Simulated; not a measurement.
# TcS2 (C2/m): a series of runs

The runs below take TcS2 through single point, with PBE+U.

All numbers are computed with an electronic-structure code; they aren't measurements. Logs are shortened: lines on timing, memory, paths and dates and some standing lists are left out, and cuts for length are marked.

### Step 1. Starting point

The structure is monoclinic, space group C2/m (No. 12). The conventional cell has a = 6.283 Å, b = 3.852 Å, c = 4.430 Å, α = 90.00°, β = 90.04°, γ = 90.00°. Tc (site symmetry 2/m) has 6 S at 2.34 to 2.60 Å as nearest neighbours. S (site symmetry m) has 3 Tc at 2.34 to 2.60 Å as nearest neighbours.

The cell comes from a database or a generator and needn't be the stable form of this composition.

### Step 2. Single point, PBE+U, collinear spin, random start

Input file input.yaml:

```yaml
crystal:
  lattice:
    - [3.14169654, -1.92592247, 0.0]
    - [3.14169654, 1.92592247, 0.0]
    - [-0.00309304, 0.0, 4.43045093]
  atoms:
    - { symbol: Tc, position: [0.0, 0.0, 0.0], spin: 0.36 }
    - { symbol: S, position: [0.6879, 0.6879, 0.2889] }
    - { symbol: S, position: [0.3121, 0.3121, 0.7111] }
hamiltonian:
  xc: pbe
  pseudopotentials: { kind: paw }
  hubbard: { sites: [{ species: Tc, l: d, u_eff: 8.0 }] }
magnetization:
  spin_polarized: true
kpoints:
  mp_grid: { grid: [6, 6, 4] }
scf:
  occupations: { method: gaussian, width: 0.05 }
output:
  forces: true
  stress: true
  eigenvalues: true
```

Potentials or basis: built-in PAW earlier set.

Run with:

```bash
$ dft run input.yaml --threads 2 --pin off --max-ram 5632MiB --backend cpu --events-out ev --progress --plain --runs-dir out
```

Standard output:

```text
Warning: RAYON_NUM_THREADS=2 ignored (pool sized by the plan → 2); use --threads N
Tc: projections on atomic orbitals take those of the free atom [Ar 3d10] 4s2 4p6 4d5 5s2, of charge +0.00 (hamiltonian.pseudopotentials.projection_atoms); the dataset's partial waves leave at most 5.0e-5 of an orbital's norm unspanned inside its sphere
S: projections on atomic orbitals take those of the free atom [Ne] 3s2 3p4, of charge +0.00 (hamiltonian.pseudopotentials.projection_atoms); the dataset's partial waves leave at most 1.6e-7 of an orbital's norm unspanned inside its sphere
Engine: dft, aarch64-unknown-linux-gnu
Pseudopotentials: kind: paw
Pseudopotential: Tc, paw, valence charge 15, recommended cutoff 500 eV (normal), Tc.paw
Pseudopotential: S, paw, valence charge 6, recommended cutoff 420 eV (normal), S.paw
Functional definition: PBE
  parameter kappa = 0.804
  parameter beta = 0.06672455060314922
  exchange = pbe_x(kappa = kappa, mu = beta*pi^2/3)
  correlation = pbe_c(beta = beta)
Crystal: 3 atoms, lattice volume = 53.614 Å³
Basis set: ecut = 500 eV, 1349 PW (Γ), exchange–correlation on 54×54×72 points (8 copies of the dense FFT grid, shifted against one another)
Bands: 18, of which v1, the nominal top of the filled ones, is band 14 counted from 1 (13 counted from 0)
Symmetry: 4 space group operations
Space group: C2/m (ITA 12), of the structure as read, at distance tolerance 3.8e-5 Å
Magnetic group: BNS 12.58 (UNI 65), of the structure as read, at distance tolerance 3.8e-5 Å
k-points: 47 of 144
Non-local potential: Tc, projectors of the file, l = 0: 3, l = 1: 3, l = 2: 2, l = 3: 2
Non-local potential: S, projectors of the file, l = 0: 2, l = 1: 2, l = 2: 2
PAW form: soft (Blöchl's): semilocal exchange-correlation on the pseudo side does not see the compensation charge
PAW one-centre angular grid: Tc, 590 points (default); XC on 64 Gauss nodes
PAW one-centre angular grid: S, 110 points (default); XC on 64 Gauss nodes
Initial density: superposition of atomic densities (chi_scale 0.1, normalization cell, long waves kept (reshape's long-wave potential 0.00 eV rms))
Starting moments: Σ|m| = 0.36 μB on 1 of 3 sites
Initial wavefunctions: pseudopotential atomic-orbital guess
Functional: x = pbe(κ = 0.804, μ = 0.2195149727645171), c = pbe(β = 0.06672455060314922)
SCF iter   1: F=—  HF=-7192.628161 eV  |F-HF|=—  |Δ(HF+E_count)|=         —  Δρ=4.65e-2 (↑4.65e-2 ↓2.71e-2)  dr2=5.92e0  dr2_m=8.64e-2  M=0.819 μB ∫|m|=0.864 μB  β_m=1.00  ethr=3.10e-3  ⟨swp⟩=5.2  Hψ=8493  notcnv=0
preconditioner: auto → Kerker (q_TF=auto, 2.434 Å⁻¹)  [metal: Δε(μ)=0.032 eV  Ē_g=7.688 eV  σ=0.050 eV  W_gap=0.34  n_scr=16 (ndim 8)  ℏωp=22.1 eV  f_vac=0.000  D(μ)=3.91/eV (n_scr^D=44)]
spin=Collinear: Kerker preconditioning applied to the charge; magnetization (m = ρ↑ − ρ↓) channel mixes plain (no charge-response kernel on spin).
SCF iter   2: F=—  HF=-7192.886351 eV  |F-HF|=—  |Δ(HF+E_count)|=   2.58e-1  Δρ=3.29e-2 (↑3.29e-2 ↓2.29e-2)  dr2=8.37e-1  dr2_m=2.58e-1  M=1.602 μB ∫|m|=1.689 μB  β_m=1.00  ethr=3.10e-3  ⟨swp⟩=2.5  Hψ=3326  notcnv=0  defer=27
SCF iter   3: F=—  HF=-7193.708187 eV  |F-HF|=—  |Δ(HF+E_count)|=   8.22e-1  Δρ=2.84e-2 (↑2.05e-2 ↓2.84e-2)  dr2=3.55e-1  dr2_m=2.27e-1  M=2.442 μB ∫|m|=2.543 μB  β_m=1.00  ethr=3.10e-3  ⟨swp⟩=1.6  Hψ=2014  notcnv=0  defer=28
SCF iter   4: F=—  HF=-7194.588482 eV  |F-HF|=—  |Δ(HF+E_count)|=   8.80e-1  Δρ=1.33e-2 (↑1.33e-2 ↓9.42e-3)  dr2=9.93e-2  dr2_m=4.79e-2  M=2.690 μB ∫|m|=2.892 μB  β_m=1.00  ethr=1.32e-3  ⟨swp⟩=2.2  Hψ=3638  notcnv=0  defer=35
SCF iter   5: F=—  HF=-7195.236499 eV  |F-HF|=—  |Δ(HF+E_count)|=   6.48e-1  Δρ=1.14e-2 (↑7.70e-3 ↓1.14e-2)  dr2=6.64e-2  dr2_m=3.10e-2  M=2.906 μB ∫|m|=3.211 μB  β_m=0.30  ethr=3.68e-4  ⟨swp⟩=2.1  Hψ=2693  notcnv=0  defer=41
Mixer restart at iter 5: flushing history
spin-set hold released at iteration 5 (site moments contracting): the magnetisation degrees of freedom join the quasi-Newton model from the next iteration; the mixer history was flushed
SCF iter   6: F=—  HF=-7195.741904 eV  |F-HF|=—  |Δ(HF+E_count)|=   5.05e-1  Δρ=1.35e-2 (↑9.13e-3 ↓1.35e-2)  dr2=8.10e-2  dr2_m=4.70e-2  M=3.000 μB ∫|m|=3.386 μB  β_m=0.44  ethr=2.46e-4  ⟨swp⟩=1.5  Hψ=2165  notcnv=0  defer=41
SCF iter   7: F=—  HF=-7196.659881 eV  |F-HF|=—  |Δ(HF+E_count)|=   9.18e-1  Δρ=1.12e-2 (↑1.12e-2 ↓3.74e-3)  dr2=6.66e-2  dr2_m=2.06e-2  M=3.039 μB ∫|m|=3.912 μB  β_m=0.61  ethr=2.46e-4  ⟨swp⟩=3.1  Hψ=3438  notcnv=0  defer=41
SCF iter   8: F=—  HF=-7196.710979 eV  |F-HF|=—  |Δ(HF+E_count)|=   5.11e-2  Δρ=5.65e-3 (↑5.65e-3 ↓3.22e-3)  dr2=9.48e-3  dr2_m=8.54e-3  M=3.019 μB ∫|m|=4.099 μB  β_m=0.81  ethr=2.46e-4  ⟨swp⟩=2.9  Hψ=3508  notcnv=0  defer=46
SCF iter   9: F=—  HF=-7196.738199 eV  |F-HF|=—  |Δ(HF+E_count)|=   2.72e-2  Δρ=3.23e-3 (↑2.88e-3 ↓3.23e-3)  dr2=1.21e-3  dr2_m=4.41e-3  M=3.014 μB ∫|m|=4.202 μB  β_m=0.90  ethr=3.51e-5  ⟨swp⟩=2.6  Hψ=3239  notcnv=0  defer=47
SCF iter  10: F=—  HF=-7196.759099 eV  |F-HF|=—  |Δ(HF+E_count)|=   2.09e-2  Δρ=1.46e-3 (↑6.45e-4 ↓1.46e-3)  dr2=3.36e-3  dr2_m=2.54e-4  M=3.014 μB ∫|m|=4.388 μB  β_m=0.95  ethr=4.50e-6  ⟨swp⟩=3.0  Hψ=3649  notcnv=0  defer=48
SCF iter  11: F=—  HF=-7196.759585 eV  |F-HF|=—  |Δ(HF+E_count)|=   4.87e-4  Δρ=4.29e-4 (↑2.33e-4 ↓4.29e-4)  dr2=1.99e-4  dr2_m=3.68e-5  M=3.014 μB ∫|m|=4.409 μB  β_m=0.98  ethr=4.50e-6  ⟨swp⟩=2.1  Hψ=2942  notcnv=0  defer=48
SCF iter  12: F=—  HF=-7196.759742 eV  |F-HF|=—  |Δ(HF+E_count)|=   1.57e-4  Δρ=1.16e-4 (↑6.78e-5 ↓1.16e-4)  dr2=1.14e-5  dr2_m=2.54e-6  M=3.014 μB ∫|m|=4.430 μB  β_m=0.99  ethr=7.38e-7  ⟨swp⟩=2.0  Hψ=2723  notcnv=0  defer=48
SCF iter  13: F=—  HF=-7196.759756 eV  |F-HF|=—  |Δ(HF+E_count)|=   1.37e-5  Δρ=3.05e-5 (↑1.70e-5 ↓3.05e-5)  dr2=8.50e-7  dr2_m=1.37e-7  M=3.014 μB ∫|m|=4.427 μB  β_m=0.99  ethr=4.21e-8  ⟨swp⟩=2.0  Hψ=2689  notcnv=0  defer=48
iter 14 did not close the SCF: its close was put off for a magnetic moment that had not settled (scf_convergence_deferred on its scf_iter line)
SCF iter  14: F=-7196.759758 eV  HF=-7196.759757 eV  |F-HF|=6.99e-8  |Δ(HF+E_count)|=   1.42e-6  Δρ=9.12e-6 (↑4.50e-6 ↓9.12e-6)  dr2=3.43e-8  dr2_m=1.55e-8  M=3.014 μB ∫|m|=4.428 μB  β_m=1.00  ethr=3.70e-10  ⟨swp⟩=5.7  Hψ=8149  notcnv=0
SCF iter  15: F=-7196.759758 eV  HF=-7196.759758 eV  |F-HF|=2.63e-9  |Δ(HF+E_count)|=   1.60e-7  Δρ=1.59e-6 (↑1.02e-6 ↓1.59e-6)  dr2=1.61e-9  dr2_m=2.55e-10  M=3.014 μB ∫|m|=4.428 μB  ethr=1.27e-10  ⟨swp⟩=2.0  Hψ=5764  notcnv=0
SCF 1 converged in 15 iterations: F = -7196.759758 eV  dr2 = 1.61e-9
SCF converged after 15 iterations
Magnetization: 3.0139 μB (15.0069 up, 11.9931 down)
Absolute magnetization: 4.4271 μB (∫|ρ↑−ρ↓|, with the PAW one-centre terms)
Spin contamination: 0.5325 ħ² per cell (⟨S²⟩ above its minimum at these occupations)
Per-site moments (μB) at R_I (Å): [(2.841181887230437, 0.966298430586197), (-0.28673111618283775, 0.9662984305861971), (-0.2867311161828377, 0.966298430586197)]
Free energy (F): -7196.759758 eV
Harris-Foulkes:  -7196.759758 eV  (|F-HF|=2.63e-9)
Internal energy: -7196.759028 eV  (E = F + TS)
E sigma→0 (E₀):  -7196.759393 eV
Entropy (-TS):   -0.000729 eV (-0.243 meV/atom)
Fermi energy:    11.134192 eV
--- Per-component energies (eV) ---
  E_band       = -190.964312
  E_kinetic    = 840.398940
  E_local      = -2037.427010  (includes V_loc(G=0)·N_el)
  E_nonlocal   = 346.282497
  E_hartree    = 637.745533
  E_xc         = -434.065339
  E_vxc        = -470.159037  (∫ρ·V_xc dr)
  E_hubbard    = 3.739341  (on-site DFT+U / exact-exchange correction)
  E_vhub       = -14.204732  (the Hubbard potential's part of the band-sum identity)
  E_paw        = -4479.906296  (= ΣΔE_a)
  E_vpaw       = -131.346046  (= ΣTr[D̂ρ^β])
  E_aug_tail   = -0.000027  (compensation charges beyond the density's cutoff)
  E_ewald      = -2073.526669
  E_smearing   = -0.000729  (= −TS)
  E_closure    = 0.000000  (closes the sum)
  Σ components = -7196.759758   (vs F -7196.759758, Δ=0.00e0)
--- Forces (eV/Å), atoms counted from 1 ---
  atom   1  Tc     0.00000000     0.00000000     0.00000000
  atom   2  S     -1.42613150     0.00000000     0.28436622
  atom   3  S      1.42613150     0.00000000    -0.28436622
  max |Σ_I F_I| component: 5.55e-17 eV/Å
--- Stress (GPa, compression-positive) ---
       19.597432       0.000000     -10.003812
        0.000000       6.210773       0.000000
      -10.003812       0.000000      18.221839
  P = ⅓ Tr σ = 14.6767 GPa (146.767 kbar)
--- Band table (eV; the first three rows and the last of 94) ---
  k-point 0 ↑: bands = ["-57.8015", "-29.9794", "-29.9197", "-29.9087", "-3.6574", "-0.0096", "2.5010", "3.0504", "3.7964", "4.6459", "4.7529", "8.0957", "9.9856", "10.7309", "10.7849", "11.9116", "12.2237", "14.7324"]
  k-point 1 ↑: bands = ["-57.8016", "-29.9805", "-29.9196", "-29.9087", "-3.3008", "-0.9267", "3.1182", "3.2309", "3.8369", "4.5668", "4.7054", "8.2243", "9.4653", "9.7468", "10.8042", "12.2944", "12.8956", "15.5273"]
  k-point 2 ↑: bands = ["-57.8018", "-29.9816", "-29.9195", "-29.9086", "-2.4328", "-2.1682", "3.1897", "3.7707", "3.8783", "4.4918", "4.7031", "8.6145", "8.9409", "9.5366", "9.6026", "13.1403", "13.6102", "16.8955"]
  k-point 46 ↓: bands = ["-55.3610", "-27.4850", "-27.2308", "-27.2215", "-2.2780", "-1.2590", "5.6310", "5.6644", "7.0342", "8.0086", "8.8819", "9.5919", "13.7519", "14.2534", "15.0271", "15.4348", "15.6733", "17.0673"]
Occupation matrices written to <dir>
```

Wall time 7.1 s (2 threads of Arm Neoverse V1, shared host); peak memory 0.45 GiB.

What came out:

- Free energy: -7196.7598 eV
- Pressure: 14.7 GPa
- Largest force: 1.454 eV/Å
- Band gap on the k mesh: none (metal or under the smearing width)
- Net moment: 3.01 μB per cell
- Absolute moment: 4.43 μB per cell
- Site moments: Tc +2.84; S -0.29 μB

Forces in eV/Å, atoms in the order of the input:
```
Tc   0.000  0.000  0.000
S   -1.426  0.000  0.284
S    1.426  0.000 -0.284
```

Stress tensor (GPa, compression positive):
```
 19.60   0.00 -10.00
  0.00   6.21   0.00
-10.00   0.00  18.22
```

Eigenvalues of the final occupation matrices:
```tsv
site	spin	trace	eigenvalues
site 1	1	4.58	0.74 0.88 0.98 0.99 0.99
site 1	2	0.84	0.03 0.07 0.07 0.26 0.41
```

Caveat: the magnetic or orbital state may not be the lowest; forces of over 1 eV/Å show positions far from the minimum, so gaps and moduli don't describe the material at rest. The state reached can hang on the start; a lower one may exist.

### Step 3. Single point, PBE+U, collinear spin, ferromagnetic start

input.yaml, as its differences from that of step 2:

```diff
@@ -6,3 +6,3 @@
   atoms:
-    - { symbol: Tc, position: [0.0, 0.0, 0.0], spin: 0.36 }
+    - { symbol: Tc, position: [0.0, 0.0, 0.0], spin: 0.5 }
     - { symbol: S, position: [0.6879, 0.6879, 0.2889] }
@@ -12,3 +12,3 @@
   pseudopotentials: { kind: paw }
-  hubbard: { sites: [{ species: Tc, l: d, u_eff: 8.0 }] }
+  hubbard: { sites: [{ species: Tc, l: d, u_eff: 6.0 }] }
 magnetization:
@@ -23 +23,5 @@
   eigenvalues: true
+  write_density: true
+  write_potential: true
+  elf: true
+  volumetric_format: npy
```

Potentials or basis: built-in PAW earlier set.

Run with:

```bash
$ dft run input.yaml --threads 2 --pin off --max-ram 5632MiB --backend cpu --events-out ev --progress --plain --runs-dir out
```

Wall time 7.4 s (2 threads of Arm Neoverse V1, shared host); peak memory 0.45 GiB.

It converged, with:

```
Free energy            : -7197.7643 eV
Pressure               : 10.7 GPa
Largest force          : 1.432 eV/Å
Band gap on the k mesh : none (metal or under the smearing width)
Net moment             : 3.01 μB per cell
Absolute moment        : 3.98 μB per cell
Site moments           : Tc +2.65; S -0.20 μB
```

Forces on the atoms (eV/Å):
```
Tc   0.000  0.000  0.000
S   -1.430  0.000 -0.087
S    1.430  0.000  0.087
```

Stress tensor (GPa, compression positive):
```
14.42  0.00 -9.94
 0.00  1.64  0.00
-9.94  0.00 15.93
```

Levels at points of the mesh, in eV from the Fermi level:
Spin up:
| k point | band 12 | band 13 | band 14 | band 15 | band 16 | band 17 | band 18 |
| --- | --- | --- | --- | --- | --- | --- | --- |
| (0.00, 0.00, 0.00) | -2.74 | -1.19 | -0.46 | -0.12 | 0.70 | 1.30 | 3.62 |
| (0.00, 0.00, -0.50) | -2.57 | -2.25 | -1.64 | -1.48 | 2.20 | 2.69 | 5.78 |
| (0.00, -0.50, 0.00) | -3.56 | -3.40 | -2.63 | -2.54 | 0.41 | 2.86 | 6.68 |
| (0.00, -0.50, -0.50) | -3.92 | -3.37 | -1.88 | -0.17 | 0.37 | 2.12 | 4.72 |
| (-0.50, -0.50, 0.00) | -4.02 | -3.65 | -2.43 | -2.34 | 1.55 | 2.23 | 6.10 |
| (-0.50, -0.50, -0.50) | -4.23 | -3.37 | -2.09 | -1.39 | -0.40 | 1.92 | 5.76 |
Spin down:
| k point | band 8 | band 9 | band 10 | band 11 | band 12 | band 13 | band 14 | band 15 | band 16 | band 17 |
| --- | --- | --- | --- | --- | --- | --- | --- | --- | --- | --- |
| (0.00, 0.00, 0.00) | -4.55 | -4.44 | -1.33 | -0.70 | 0.44 | 1.49 | 1.72 | 2.52 | 2.73 | 3.38 |
| (0.00, 0.00, -0.50) | -3.67 | -2.85 | -2.67 | -2.49 | -1.81 | 1.48 | 1.99 | 2.50 | 4.03 | 4.35 |
| (0.00, -0.50, 0.00) | -3.73 | -3.68 | -3.48 | -2.87 | -2.57 | 1.11 | 2.54 | 2.91 | 3.63 | 4.41 |
| (0.00, -0.50, -0.50) | -5.95 | -4.48 | -1.92 | -1.71 | -0.29 | 1.91 | 2.00 | 2.95 | 3.59 | 3.88 |
| (-0.50, -0.50, 0.00) | -4.14 | -3.84 | -2.56 | -2.29 | -2.18 | 1.06 | 2.40 | 2.47 | 3.32 | 4.53 |
| (-0.50, -0.50, -0.50) | -5.43 | -4.25 | -3.21 | -2.19 | -1.48 | 1.80 | 2.36 | 2.90 | 3.59 | 3.85 |

Eigenvalues of the final occupation matrices:
```tsv
site	spin	trace	eigenvalues
site 1	1	4.47	0.68 0.83 0.98 0.98 0.99
site 1	2	0.99	0.04 0.09 0.10 0.32 0.44
```

Caveat: the magnetic or orbital state may not be the lowest; forces of over 1 eV/Å show positions far from the minimum, so gaps and moduli don't describe the material at rest.

### Step 4. Single point, PBE+U, collinear spin, ferromagnetic start

input.yaml is that of step 3.

Run with:

```bash
$ dft run input.yaml --threads 2 --pin off --max-ram 5632MiB --backend cpu --events-out ev --progress --plain --runs-dir out
```

Run time: 7.3 s. Hardware: 2 threads of Arm Neoverse V1, shared host; peak memory 0.45 GiB.

It converged, with:

- Free energy: -7197.7643 eV
- Pressure: 10.7 GPa
- Largest force: 1.432 eV/Å
- Band gap on the k mesh: none (metal or under the smearing width)
- Net moment: 3.01 μB per cell
- Absolute moment: 3.98 μB per cell
- Site moments: Tc +2.65; S -0.20 μB

Forces in eV/Å, atoms in the order of the input:
```
Tc   0.000  0.000  0.000
S   -1.430  0.000 -0.087
S    1.430  0.000  0.087
```

Stress tensor (GPa, compression positive):
```
14.42  0.00 -9.94
 0.00  1.64  0.00
-9.94  0.00 15.93
```

Levels at points of the mesh, in eV from the Fermi level:
Spin up:
```csv
k point,band 12,band 13,band 14,band 15,band 16,band 17,band 18
"(0.00, 0.00, 0.00)",-2.74,-1.19,-0.46,-0.12,0.70,1.30,3.62
"(0.00, 0.00, -0.50)",-2.57,-2.25,-1.64,-1.48,2.20,2.69,5.78
"(0.00, -0.50, 0.00)",-3.56,-3.40,-2.63,-2.54,0.41,2.86,6.68
"(0.00, -0.50, -0.50)",-3.92,-3.37,-1.88,-0.17,0.37,2.12,4.72
"(-0.50, -0.50, 0.00)",-4.02,-3.65,-2.43,-2.34,1.55,2.23,6.10
"(-0.50, -0.50, -0.50)",-4.23,-3.37,-2.09,-1.39,-0.40,1.92,5.76
```
Spin down:
| k point | band 8 | band 9 | band 10 | band 11 | band 12 | band 13 | band 14 | band 15 | band 16 | band 17 |
| --- | --- | --- | --- | --- | --- | --- | --- | --- | --- | --- |
| (0.00, 0.00, 0.00) | -4.55 | -4.44 | -1.33 | -0.70 | 0.44 | 1.49 | 1.72 | 2.52 | 2.73 | 3.38 |
| (0.00, 0.00, -0.50) | -3.67 | -2.85 | -2.67 | -2.49 | -1.81 | 1.48 | 1.99 | 2.50 | 4.03 | 4.35 |
| (0.00, -0.50, 0.00) | -3.73 | -3.68 | -3.48 | -2.87 | -2.57 | 1.11 | 2.54 | 2.91 | 3.63 | 4.41 |
| (0.00, -0.50, -0.50) | -5.95 | -4.48 | -1.92 | -1.71 | -0.29 | 1.91 | 2.00 | 2.95 | 3.59 | 3.88 |
| (-0.50, -0.50, 0.00) | -4.14 | -3.84 | -2.56 | -2.29 | -2.18 | 1.06 | 2.40 | 2.47 | 3.32 | 4.53 |
| (-0.50, -0.50, -0.50) | -5.43 | -4.25 | -3.21 | -2.19 | -1.48 | 1.80 | 2.36 | 2.90 | 3.59 | 3.85 |

Eigenvalues of the final occupation matrices:
```tsv
site	spin	trace	eigenvalues
site 1	1	4.47	0.68 0.83 0.98 0.98 0.99
site 1	2	0.99	0.04 0.09 0.10 0.32 0.44
```

Caveat: the magnetic or orbital state may not be the lowest; forces of over 1 eV/Å show positions far from the minimum, so gaps and moduli don't describe the material at rest.

### Step 5. Single point, PBE+U, collinear spin, ferromagnetic start

input.yaml is that of step 4.

Run with:

```bash
$ dft run input.yaml --threads 2 --pin off --max-ram 5632MiB --backend cpu --events-out ev --progress --plain --runs-dir out
```

Wall time 7.3 s (2 threads of Arm Neoverse V1, shared host); peak memory 0.45 GiB.

Results (log left out):

```yaml
Free_energy: -7197.7643 eV
Pressure: 10.7 GPa
Largest_force: 1.432 eV/Å
Band_gap_on_the_k_mesh: none (metal or under the smearing width)
Net_moment: 3.01 μB per cell
Absolute_moment: 3.98 μB per cell
Site_moments: Tc +2.65; S -0.20 μB
```

Forces on the atoms (eV/Å):
```
Tc   0.000  0.000  0.000
S   -1.430  0.000 -0.087
S    1.430  0.000  0.087
```

Stress tensor (GPa, compression positive):
```
14.42  0.00 -9.94
 0.00  1.64  0.00
-9.94  0.00 15.93
```

Levels at points of the mesh, in eV from the Fermi level:
Spin up:
```tsv
k point	band 13	band 14	band 15	band 16	band 17	band 18
(0.00, 0.00, 0.00)	-1.19	-0.46	-0.12	0.70	1.30	3.62
(0.00, 0.00, -0.50)	-2.25	-1.64	-1.48	2.20	2.69	5.78
(0.00, -0.50, 0.00)	-3.40	-2.63	-2.54	0.41	2.86	6.68
(0.00, -0.50, -0.50)	-3.37	-1.88	-0.17	0.37	2.12	4.72
(-0.50, -0.50, 0.00)	-3.65	-2.43	-2.34	1.55	2.23	6.10
(-0.50, -0.50, -0.50)	-3.37	-2.09	-1.39	-0.40	1.92	5.76
```
Spin down:
```csv
k point,band 10,band 11,band 12,band 13,band 14,band 15
"(0.00, 0.00, 0.00)",-1.33,-0.70,0.44,1.49,1.72,2.52
"(0.00, 0.00, -0.50)",-2.67,-2.49,-1.81,1.48,1.99,2.50
"(0.00, -0.50, 0.00)",-3.48,-2.87,-2.57,1.11,2.54,2.91
"(0.00, -0.50, -0.50)",-1.92,-1.71,-0.29,1.91,2.00,2.95
"(-0.50, -0.50, 0.00)",-2.56,-2.29,-2.18,1.06,2.40,2.47
"(-0.50, -0.50, -0.50)",-3.21,-2.19,-1.48,1.80,2.36,2.90
```

Eigenvalues of the final occupation matrices:
```
  site  spin  trace               eigenvalues
site 1     1   4.47  0.68 0.83 0.98 0.98 0.99
site 1     2   0.99  0.04 0.09 0.10 0.32 0.44
```

Caveat: the magnetic or orbital state may not be the lowest; forces of over 1 eV/Å show positions far from the minimum, so gaps and moduli don't describe the material at rest.
